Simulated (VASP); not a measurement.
# TiTe (F-43m) in VASP: settings compared, part 2 of 2

VASP 6.6.1. The steps go on from the part before.

## (3) Optical spectrum, PBE

File INCAR:

```
SYSTEM = TiTe
PREC = Accurate
ENCUT = 520
EDIFF = 1E-7
ISMEAR = 0
SIGMA = 0.02
LREAL = .FALSE.
LASPH = .TRUE.
NELM = 80
ALGO = Fast
ISIF = 2
LWAVE = .FALSE.
LCHARG = .FALSE.
GGA = PE
LOPTICS = .TRUE.
NBANDS = 41
NEDOS = 1000
CSHIFT = 0.05
```

File KPOINTS:

```
Automatic mesh
0
G
  7 7 7
  0 0 0
```

File POSCAR:

```
TiTe
1.0
    0.0000000000      3.3105989600      3.3105989600
    3.3105989600      0.0000000000      3.3105989600
    3.3105989600      3.3105989600      0.0000000000
Ti Te
1 1
Direct
    0.0000000000      0.0000000000      0.0000000000
    0.2500000000      0.2500000000      0.2500000000
```

Potentials or basis: VASP PAW PBE potentials, release 64 (Ti_sv, Te).

On the command line:

```console
$ cat potpaw_PBE.64/Ti_sv/POTCAR potpaw_PBE.64/Te/POTCAR > POTCAR
$ mpirun -np 1 vasp_std > vasp.out
```

OUTCAR:

```text
SYSTEM = TiTe
   PREC = Accurate
   ENCUT = 520
   EDIFF = 1E-7
   ISMEAR = 0
   LREAL = .FALSE.
   LASPH = .TRUE.
   NELM = 80
   ISIF = 2
   GGA = PE

 ion  position               nearest neighbor table
   1  0.000  0.000  0.000-   2 2.87   2 2.87   2 2.87   2 2.87
   2  0.250  0.250  0.250-   1 2.87   1 2.87   1 2.87   1 2.87

[... 816 lines left out ...]
     3.06768     6.93615     6.93615     6.93615     0.00000    -0.00000    -0.00000
     4.09024     4.90854     4.90854     4.90854    -0.00000     0.00000    -0.00000
     5.11281     1.18573     1.18573     1.18573    -0.00000     0.00000     0.00000
[... 92 lines left out ...]
   100.21099     0.97365     0.97365     0.97365    -0.00000    -0.00000    -0.00000
   101.23356     0.97421     0.97421     0.97421    -0.00000    -0.00000    -0.00000

  frequency dependent IMAGINARY DIELECTRIC FUNCTION (independent particle, no local field effects) current-current
     E(ev)      X         Y         Z        XY        YZ        ZX
  --------------------------------------------------------------------------------------------------------------
     0.00000   128.86838   128.86838   128.86838    -0.00000    -0.00000     0.00000
     1.02256    25.48393    25.48393    25.48393    -0.00000    -0.00000     0.00000
     2.04512     0.87192     0.87192     0.87192    -0.00000    -0.00000    -0.00000
     3.06768    11.82344    11.82344    11.82344    -0.00000     0.00000    -0.00000
     4.09024    13.94427    13.94427    13.94427    -0.00000    -0.00000    -0.00000
     5.11281     1.75526     1.75526     1.75526    -0.00000    -0.00000    -0.00000
[... 92 lines left out ...]
   100.21099    -0.00000    -0.00000    -0.00000    -0.00000    -0.00000     0.00000
   101.23356    -0.00000    -0.00000    -0.00000    -0.00000    -0.00000     0.00000

  frequency dependent      REAL DIELECTRIC FUNCTION (independent particle, no local field effects) current-current
     E(ev)        X           Y           Z          XY          YZ          ZX
  --------------------------------------------------------------------------------------------------------------
     0.00000    56.20291    56.20291    56.20291     0.00000    -0.00000     0.00000
     1.02256    -2.18252    -2.18252    -2.18252     0.00000    -0.00000    -0.00000
     2.04512     2.68659     2.68659     2.68659    -0.00000     0.00000    -0.00000
     3.06768     6.46483     6.46483     6.46483    -0.00000     0.00000     0.00000
     4.09024     4.53810     4.53810     4.53810     0.00000    -0.00000    -0.00000
     5.11281     1.11152     1.11152     1.11152     0.00000     0.00000     0.00000
[... 92 lines left out ...]
   100.21099     0.97360     0.97360     0.97360     0.00000    -0.00000    -0.00000
   101.23356     0.97417     0.97417     0.97417     0.00000    -0.00000    -0.00000
```

stdout:

```text
POSCAR found type information on POSCAR TiTe
 POSCAR found :  2 types and       2 ions
 scaLAPACK will be used
 LDA part: xc-table for (Slater+PW92), standard interpolation
 POSCAR, INCAR and KPOINTS ok, starting setup
 FFT: planning ... GRIDC
 FFT: planning ... GRID_SOFT
 FFT: planning ... GRID
 WAVECAR not read
 entering main loop
WARNING in EDDRMM: call to ZHEGV failed, returncode =   6  3     23
 num prob RMM:  16    -0.107971604516E+02   -0.26321E-07   -0.42662E-07  2544   0.214E-03
 optical routines
 imaginary and real dielectric function
 recalculating local potential from charge density
 direction            1
 direction            2
 direction            3
```

Run time: 1.8 min. Hardware: 1 thread of Intel Xeon Platinum 8375C at 2.90GHz (Ice Lake), shared host; peak memory 0.26 GiB.

What came out:

```yaml
Free_energy: -10.7972 eV
Pressure: -6.3 GPa
Band_gap_on_the_k_mesh: none (metal or under the smearing width)
```

Levels at points of the mesh, in eV from the Fermi level:
```tsv
k point	band 7	band 8	band 9	band 10	band 11	band 12
(0.00, 0.00, 0.00)	-2.95	-2.95	0.09	0.09	0.93	2.22
```

Dielectric function (mean over the directions given):
```tsv
energy (eV)	real part	imaginary part
0.31	-5.56	78.74
1.33	-3.59	14.21
2.35	5.34	0.05
3.37	0.51	6.67
4.40	0.24	3.87
5.42	0.78	7.42
6.44	-1.10	4.74
7.46	-0.67	5.51
8.49	-2.03	1.77
9.51	-1.10	1.88
10.63	-0.55	1.46
11.66	0.18	0.40
12.68	-0.41	1.08
13.70	-0.05	0.70
14.72	0.02	0.37
15.75	0.20	0.20
16.77	0.31	0.33
17.79	0.34	0.22
18.82	0.48	0.18
19.94	0.49	0.20
```

Caveat: spectra need much finer meshes, so this one isn't converged; independent-particle spectra lack excitons; the intraband (Drude) part of a metal's response may be missing. The run has no spin-orbit coupling, so splittings on Te are missing.

## (4) Density of states, PBE

POSCAR is that of step 3.

File INCAR.step1:

```
SYSTEM = TiTe
ALGO = Fast
EDIFF = 1E-6
ENCUT = 520
GGA = PE
ISIF = 2
ISMEAR = 0
LASPH = .TRUE.
LCHARG = .TRUE.
LMAXMIX = 4
LREAL = .FALSE.
LWAVE = .FALSE.
NELM = 100
PREC = Accurate
SIGMA = 0.02
```

File KPOINTS.step1:

```
k-points
0
G
  7 7 7
  0 0 0
```

File INCAR.step2:

```
SYSTEM = TiTe
ALGO = Fast
EDIFF = 1E-6
ENCUT = 520
GGA = PE
ICHARG = 11
ISIF = 2
ISMEAR = -5
LASPH = .TRUE.
LCHARG = .FALSE.
LMAXMIX = 4
LORBIT = 11
LREAL = .FALSE.
LWAVE = .FALSE.
NEDOS = 2001
NELM = 100
PREC = Accurate
SIGMA = 0.02
```

File KPOINTS.step2:

```
k-points
0
G
  11 11 11
  0 0 0
```

On the command line:

```console
$ cat potpaw_PBE.64/Ti_sv/POTCAR potpaw_PBE.64/Te/POTCAR > POTCAR
$ cp INCAR.step1 INCAR
$ cp KPOINTS.step1 KPOINTS
$ mpirun -np 1 vasp_std > vasp.out
$ cp INCAR.step2 INCAR
$ cp KPOINTS.step2 KPOINTS
$ mpirun -np 1 vasp_std > vasp.out
```

Wall time 3.3 min (1 thread of Intel Xeon Platinum 8375C at 2.90GHz (Ice Lake), shared host); peak memory 0.22 GiB.

It converged, with:

```
Valence electrons inside the program's atomic spheres : Ti 10.07; Te 3.43
```

Levels at points of the mesh, in eV from the Fermi level:
```
           k point  band 5  band 6  band 7  band 8  band 9  band 10  band 11  band 12  band 13
(0.00, 0.00, 0.00)  -11.90   -2.96   -2.96   -2.96    0.08     0.08     0.92     2.21     2.21
```

States per cell in windows of 0.5 eV (zero at the Fermi level; states under -8 eV left out):
```tsv
from (eV)	total	Ti1_d	Te2_p	Ti1_s	Ti1_p	Te2_d	Te2_s
-8.0	0.00	0.00	0.00	0.00	0.00	0.00	0.00
-7.5	0.00	0.00	0.00	0.00	0.00	0.00	0.00
-7.0	0.00	0.00	0.00	0.00	0.00	0.00	0.00
-6.5	0.00	0.00	0.00	0.00	0.00	0.00	0.00
-6.0	0.00	0.00	0.00	0.00	0.00	0.00	0.00
-5.5	0.00	0.00	0.00	0.00	0.00	0.00	0.00
-5.0	0.00	0.00	0.00	0.00	0.00	0.00	0.00
-4.5	1.65	0.05	0.49	0.10	0.02	0.00	0.01
-4.0	0.62	0.05	0.20	0.02	0.01	0.00	0.00
-3.5	1.52	0.16	0.54	0.02	0.03	0.00	0.00
-3.0	2.26	0.33	0.84	0.00	0.04	0.00	0.00
-2.5	0.00	0.00	0.00	0.00	0.00	0.00	0.00
-2.0	0.00	0.00	0.00	0.00	0.00	0.00	0.00
-1.5	0.00	0.00	0.00	0.00	0.00	0.00	0.00
-1.0	0.00	0.00	0.00	0.00	0.00	0.00	0.00
-0.5	2.13	1.41	0.01	0.00	0.01	0.03	0.00
0.0	3.43	2.53	0.02	0.02	0.01	0.04	0.00
0.5	2.23	1.66	0.06	0.01	0.02	0.01	0.01
1.0	1.81	1.20	0.11	0.01	0.03	0.01	0.02
1.5	0.48	0.30	0.05	0.00	0.01	0.00	0.00
2.0	0.04	0.03	0.01	0.00	0.00	0.00	0.00
2.5	0.00	0.00	0.00	0.00	0.00	0.00	0.00
3.0	0.00	0.00	0.00	0.00	0.00	0.00	0.00
3.5	0.00	0.00	0.00	0.00	0.00	0.00	0.00
4.0	0.00	0.00	0.00	0.00	0.00	0.00	0.00
4.5	0.00	0.00	0.00	0.00	0.00	0.00	0.00
```

Caveat: tetrahedron occupations give inexact forces and stress in metals. Spin-orbit coupling is left out, which matters for the levels of Te.

## (5) Electric field gradients, PBE

File INCAR:

```
PREC = Accurate ; ENCUT = 520
EDIFF = 1E-8 ; ISMEAR = 0
SIGMA = 0.02 ; LREAL = False
LASPH = True ; NELM = 60
ALGO = Normal ; ISIF = 2
LWAVE = False ; LCHARG = False
GGA = PE ; LEFG = True
```

File KPOINTS:

```
regular mesh
0
Gamma
  7 7 7
```

POSCAR is that of step 4.

Potentials or basis: VASP PAW PBE potentials, release 64 (Ti_sv, Te).

On the command line:

```console
$ cat potpaw_PBE.64/Ti_sv/POTCAR potpaw_PBE.64/Te/POTCAR > POTCAR
$ mpirun -np 1 vasp_std > vasp.out
```

OUTCAR:

```text
PREC = Accurate
   ENCUT = 520
   EDIFF = 1E-8
   ISMEAR = 0
   LREAL = False
   LASPH = True
   NELM = 60
   ISIF = 2
   GGA = PE

 ion  position               nearest neighbor table
   1  0.000  0.000  0.000-   2 2.87   2 2.87   2 2.87   2 2.87
   2  0.250  0.250  0.250-   1 2.87   1 2.87   1 2.87   1 2.87

  LATTYP: Found a face centered cubic cell.
 ALAT       =     6.6211979200

  Lattice vectors:

 A1 = (   0.0000000000,   3.3105989600,   3.3105989600)
 A2 = (   3.3105989600,   0.0000000000,   3.3105989600)
 A3 = (   3.3105989600,   3.3105989600,   0.0000000000)

Analysis of symmetry for initial positions (statically):
=====================================================================
 Subroutine PRICEL returns:
 Original cell was already a primitive cell.

 Routine SETGRP: Setting up the symmetry group for a
 face centered cubic supercell.

 Subroutine GETGRP returns: Found 24 space group operations
 (whereof 24 operations were pure point group operations)
 out of a pool of 48 trial point group operations.

The static configuration has the point symmetry T_d .

Analysis of symmetry for dynamics (positions and initial velocities):
=====================================================================
 Subroutine PRICEL returns:
 Original cell was already a primitive cell.

 Routine SETGRP: Setting up the symmetry group for a
 face centered cubic supercell.

 Subroutine GETGRP returns: Found 24 space group operations
 (whereof 24 operations were pure point group operations)
 out of a pool of 48 trial point group operations.

The dynamic configuration has the point symmetry T_d .

 Subroutine INISYM returns: Found 24 space group operations
 (whereof 24 operations are pure point group operations),
 and found     1 'primitive' translations

----------------------------------------------------------------------------------------

                                     Primitive cell

  volume of cell :      72.5688

  direct lattice vectors                    reciprocal lattice vectors
     0.000000000  3.310598960  3.310598960    -0.151030072  0.151030072  0.151030072
     3.310598960  0.000000000  3.310598960     0.151030072 -0.151030072  0.151030072
     3.310598960  3.310598960  0.000000000     0.151030072  0.151030072 -0.151030072

  length of vectors
     4.681893949  4.681893949  4.681893949     0.261591759  0.261591759  0.261591759

  position of ions in fractional coordinates (direct lattice)
     0.000000000  0.000000000  0.000000000
     0.250000000  0.250000000  0.250000000

  ion indices of the primitive-cell ions
   primitive index   ion index
                 1           1
                 2           2

----------------------------------------------------------------------------------------

 KPOINTS: regular mesh

Automatic generation of k-mesh.
 Grid dimensions read from file:
 generate k-points for:    7    7    7

 Generating k-lattice:

[... 74 lines left out ...]
   IMIX   =      4    mixing-type and parameters
     AMIX     =   0.40;   BMIX     =  1.00
     AMIX_MAG =   1.60;   BMIX_MAG =  1.00
  volume/ion in A,a.u.               =      36.28       244.86
  Fermi-wavevector in a.u.,A,eV,Ry     =   1.028606  1.943784 14.395379  1.058030
  Thomas-Fermi vector in A             =   2.162611
   LORBIT       =      0    0 simple, 1 ext, 2 COOP (PROOUT), +10 PAW based schemes
   GGA     = PE    functional components
   LHFCALC =     F    Hartree Fock is set to
   AEXX    =    0.0000 exact exchange contribution
   IVDW    =     0    specifies the selected vdW correction
   LEPSILON=     F    determine dielectric tensor
   LRPA    =     F    only Hartree local field effects (RPA)
 non-spin polarized calculation
 Gauss-broadening in eV      SIGMA  =   0.02
  energy-cutoff  :      520.00
  volume of cell :       72.57
 maximum number of plane-waves:      1968
   NGX = 17   NGY = 17   NGZ = 17

 number of electron      17.9999997 magnetization

 Free energy of the ion-electron system (eV)
  ---------------------------------------------------
  ext. energy  EPLUGINS =         0.00000000
  ---------------------------------------------------
  free energy    TOTEN  =       -10.79716046 eV

  energy without entropy =      -10.79446981  energy(sigma->0) =      -10.79581514

 E-fermi :   4.2726     XC(G=0):  -8.2890

 val. band max:        4.2720178004   @ k =  -0.2857   0.4286   0.1429
 cond. band min:       4.2780366595   @ k =  -0.2857   0.2857   0.0000
 fundamental gap:      0.0060188591
 Fermi energy:         4.2725689390

 k-point     1 :       0.0000    0.0000    0.0000
  band No.  band energies     occupation
      1     -53.5514      2.00000
      2     -29.8216      2.00000
      3     -29.8216      2.00000
      4     -29.8216      2.00000
      5      -7.6126      2.00000
      6       1.3235      2.00000
      7       1.3235      2.00000
      8       1.3235      2.00000
      9       4.3633      0.00000
     10       4.3633      0.00000
     11       5.2020      0.00000
     12       6.4935      0.00000
     13       6.4935      0.00000
[... 290 lines left out ...]
  band No.  band energies     occupation
      1     -53.5511      2.00000
      2     -29.8260      2.00000
      3     -29.8240      2.00000
      4     -29.8232      2.00000
      5      -7.0672      2.00000
      6       0.3036      2.00000
      7       0.5884      2.00000
      8       1.2884      2.00000
      9       3.8298      2.00000
     10       4.2720      1.03109
     11       4.5519      0.00000
     12       4.9068      0.00000
     13       5.2651      0.00000

------------------------ aborting loop because EDIFF is reached ----------------------------------------

  FORCE on cell =-STRESS in cart. coord.  units (eV):
  Direction    XX          YY          ZZ          XY          YZ          ZX
  --------------------------------------------------------------------------------------
  -------------------------------------------------------------------------------------
  Total       -2.8682269     -2.8682269     -2.8682269      0.0000000     -0.0000000      0.0000000
  in kB      -63.3248792    -63.3248792    -63.3248792      0.0000000     -0.0000000      0.0000000
  external PRESSURE =     -63.3248792 kB  Pullay stress =       0.0000000 kB

 VOLUME and BASIS-vectors are now :
 -----------------------------------------------------------------------------
  energy-cutoff  :      520.00
  volume of cell :       72.57
      direct lattice vectors                 reciprocal lattice vectors
     0.000000000  3.310598960  3.310598960    -0.151030072  0.151030072  0.151030072
     3.310598960  0.000000000  3.310598960     0.151030072 -0.151030072  0.151030072
     3.310598960  3.310598960  0.000000000     0.151030072  0.151030072 -0.151030072

 POSITION                                       TOTAL-FORCE (eV/Angst)
 -----------------------------------------------------------------------------------
      0.00000      0.00000      0.00000        -0.000000     -0.000000     -0.000000
      1.65530      1.65530      1.65530         0.000000      0.000000      0.000000
 -----------------------------------------------------------------------------------
    total drift:                                0.000000      0.000000      0.000000

  FREE ENERGIE OF THE ION-ELECTRON SYSTEM (eV)
  ---------------------------------------------------
  free  energy   TOTEN  =       -10.7971604646 eV

  energy  without entropy=      -10.7944698073  energy(sigma->0) =      -10.79581514

 Electric field gradients (V/A^2)
---------------------------------------------------------------------
 ion       V_xx      V_yy      V_zz      V_xy      V_xz      V_yz
---------------------------------------------------------------------
   1       0.000     0.000    -0.000    -0.001    -0.001    -0.001
   2       0.000     0.000    -0.000    -0.000    -0.000    -0.000
---------------------------------------------------------------------

 Electric field gradients after diagonalization (V/A^2)
 (convention: |V_zz| > |V_xx| > |V_yy|)
----------------------------------------------------------------------
 ion       V_xx      V_yy      V_zz     asymmetry (V_yy - V_xx)/ V_zz
----------------------------------------------------------------------
   1       0.001     0.001    -0.002       0.000
   2       0.000     0.000    -0.000       0.000
----------------------------------------------------------------------

           NMR quadrupolar parameters

 Cq : quadrupolar parameter    Cq=e*Q*V_zz/h
 eta: asymmetry parameters     (V_yy - V_xx)/ V_zz
 Q  : nuclear electric quadrupole moment in mb (millibarn)
----------------------------------------------------------------------
 ion       Cq(MHz)       eta       Q (mb)
----------------------------------------------------------------------
   1      -0.000       0.000       1.000
   2      -0.000       0.000       1.000
----------------------------------------------------------------------
```

Wall time 45 s (1 thread of Intel Xeon Platinum 8375C at 2.90GHz (Ice Lake), shared host); peak memory 0.21 GiB.

What came out:

```
Free energy            : -10.7972 eV
Pressure               : -6.3 GPa
Band gap on the k mesh : none (metal or under the smearing width)
```

Electric field gradients, principal values (V/Å²):
```csv
atom,Vxx,Vyy,Vzz
1 Ti,0.001,0.001,-0.002
2 Te,0.000,0.000,0.000
```

## (6) For comparison

An earlier run on the cell as given: functional PBE; potentials or basis VASP PAW PBE potentials, release 64 (Ti_sv, Te); cutoff 520 eV; k mesh 7 × 7 × 7; occupations fermi-dirac, width 0.05 eV; no spin polarisation.

- Pressure: -6.2 GPa
- Band gap on the k mesh: none (metal or under the smearing width)

## (7) Overview

```csv
task,level,cell,k mesh,cutoff (eV),smearing,k mesh for the DOS,occupations for the DOS,gap on the mesh (eV),pressure (GPa)
phonons,r2SCAN,relaxed,5 × 5 × 5,600,gaussian 0.05 eV,-,-,-,-
optical spectrum,PBE,as given,7 × 7 × 7,520,gaussian 0.02 eV,-,-,none,-6.3
density of states,PBE,as given,7 × 7 × 7,520,gaussian 0.02 eV,11 × 11 × 11,tetrahedron,-,-
electric field gradients,PBE,as given,7 × 7 × 7,520,gaussian 0.02 eV,-,-,none,-6.3
single point,PBE,as given,7 × 7 × 7,520,fermi-dirac 0.05 eV,-,-,none,-6.2
```

Alike in all rows: potentials or basis VASP PAW PBE potentials, release 64 (Ti_sv, Te); no spin polarisation.

Every run on the cell as given and a fine mesh finds a metal.

Caveats: the PAW data sets were made with another functional, which shifts forces and pressure a little (some runs); spectra need much finer meshes, so this one isn't converged (some runs); independent-particle spectra lack excitons (some runs); the intraband (Drude) part of a metal's response may be missing (some runs); tetrahedron occupations give inexact forces and stress in metals (some runs).

Absolute energies hang on the potentials; compare differences alone.
